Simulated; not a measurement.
All numbers below come from an electronic-structure code, DFT PBE, scalar-relativistic, plane waves, PAW. All cells share a 420 eV cutoff and Γ-centred k meshes spaced about 0.3 Å⁻¹ or finer (0.25 for metals, 2π included). No spin polarisation.

Relaxed structures of SnGe2N2, with energies over the first row. Coordination counts N atoms around Ge and Sn (those within 1.25 times the shortest such distance or 1.15 times the sum of covalent radii, 1.27 where that leaves under three; a plus sign parts nearer from farther groups; the shortest distance is added where it exceeds 1.18 times the sum of covalent radii).

```tsv
#	form	sites	V (Å³/atom)	coordination	ΔE (meV/atom)
1	P-6m2	Sn 1a; Ge 2h; N 2i	21.6	Sn 6+6 from 4.9 Å, Ge 3	0
2	R-3m	Sn 3a; Ge 6c; N 6c	21.6	Sn 6+6 from 4.9 Å, Ge 3	8
3	C2/m	Sn 2c; Ge 4i; N 4i	15.1	Sn 4+2 from 2.9 Å, Ge 3	59
4	R-3m	Sn 3a; Ge 6c; N 6c	15.0	Sn 6 from 3.0 Å, Ge 3	71
5	R-3m	Sn 3b; Ge 6c; N 6c	16.0	Sn 6, Ge 1	130
```

A further structure, relaxed alike:

```cif
data_structure
_symmetry_space_group_name_H-M 'P-4m2'
_symmetry_Int_Tables_number 115
_cell_length_a 3.7851
_cell_length_b 3.7851
_cell_length_c 6.2061
_cell_angle_alpha 90.000
_cell_angle_beta 90.000
_cell_angle_gamma 90.000
_cell_volume 88.91
loop_
_atom_site_label
_atom_site_type_symbol
_atom_site_symmetry_multiplicity
_atom_site_Wyckoff_symbol
_atom_site_fract_x
_atom_site_fract_y
_atom_site_fract_z
_atom_site_occupancy
Sn1 Sn 1 b 0.50000 0.50000 0.00000 1
Ge1 Ge 2 g 0.00000 0.50000 0.38160 1
N1 N 1 d 0.00000 0.00000 0.50000 1
N2 N 1 c 0.50000 0.50000 0.50000 1
```

**Question.** Place it among the others.

**Answer.** It is the highest, 265 meV/atom above row 1, with space group P-4m2 (No. 115) and 17.8 Å³/atom. The shortest distance is 2.03 Å (Ge–N) in this cell and 1.90 Å (Ge–N) in row 1. Row 1 holds Ge–Ge pairs (shortest 2.56 Å); in this cell the shortest Ge–Ge distance is 3.05 Å. Sn is surrounded by 4 Ge at 3.03 Å and 2 N at 3.10 Å; around Ge lie 4 N at 2.03 Å and 2 Sn at 3.03 Å; around N on its first site lie 4 Ge at 2.03 Å and 4 N at 2.68 Å; N on its second site is surrounded by 4 Ge at 2.03 Å, 4 N at 2.68 Å and 2 Sn at 3.10 Å.

Even the lowest cell shown lies +0.25 eV/atom against the elements' standard structures at this level. The k mesh leaves some 4 meV/atom of noise in the energy of each metallic cell. No dispersion correction is applied, so the spacing and binding between layers, chains or molecules are poorly described (P-6m2, R-3m at 21.6 Å³/atom, R-3m at 15.0 Å³/atom), and this can change margins and order among such cells. Row 1 has imaginary phonons (to 104i cm⁻¹), so it is a saddle point at this level. A kick in its own cell came back all the same. Other cells relaxed within their symmetry can be saddle points. Some types were kept out of the candidates beforehand, so the set may lack a known form.

Wall time of the runs, where recorded: PBE cell relaxation (6 runs, 5 atoms), 54 s to 5.8 min each on one thread; PBE phonon run, 12 min on 3 threads. They ran on Arm Neoverse V1. Launch command of the longest: `dft run input.yaml --threads 3 --pin off --max-ram 7680MiB --backend cpu --events-out ev --progress --plain --runs-dir out`. Each time covers all that its run computed. The hosts were shared, so the times are rough. The program was a development build.
